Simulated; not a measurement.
## Relaxing silicon (fcc)

Method: DFT, r2SCAN, plane waves (500 eV) with PAW, scalar-relativistic. The PAW files were generated under PBE, with cores re-solved for the functional.

k-point mesh 14×14×14, Fermi-Dirac smearing 0.1 eV, no spin polarisation. Cell and atoms relax.

Starting structure:

```yaml
crystal:
  lattice:
    - [0.0, 1.9581061854, 1.9581061854]
    - [1.9581061854, 0.0, 1.9581061854]
    - [1.9581061854, 1.9581061854, 0.0]
  atoms:
    - { symbol: Si, position: [0.0, 0.0, 0.0] }
hamiltonian:
  xc: r2scan
  pseudopotentials:
    kind: paw
    paw:
      Si: "pseudopotentials/Si.paw"
basis:
  ecutwfc: 500
  fft_grid_basis: typed
kpoints:
  mp_grid: { grid: [14, 14, 14], shift: [0, 0, 0] }
magnetization:
  spin_polarized: false
scf:
  occupations: { method: fermi_dirac, width: 0.1 }
relax:
  max_steps: 60
  f_tol: 0.01
  cell: {}
```

Question: What cell does the relaxation end in?

Answer: Fm-3m with a = 3.801 Å; 13.73 Å³ per atom against 15.02 at the start (-8.6 %).

Question: How much energy does the relaxation gain?

Answer: 26.8 meV per atom.

Cost: the r2SCAN relaxation behind this took 9.2 s on one thread of Intel Xeon Platinum 8259CL (Skylake/Cascade Lake). The command was `dft run input.yaml --threads 1 --pin off --max-ram 3584MiB --backend cpu --events-out ev --progress --plain --runs-dir out`. The host was shared, so the time is rough. The program was a development build.
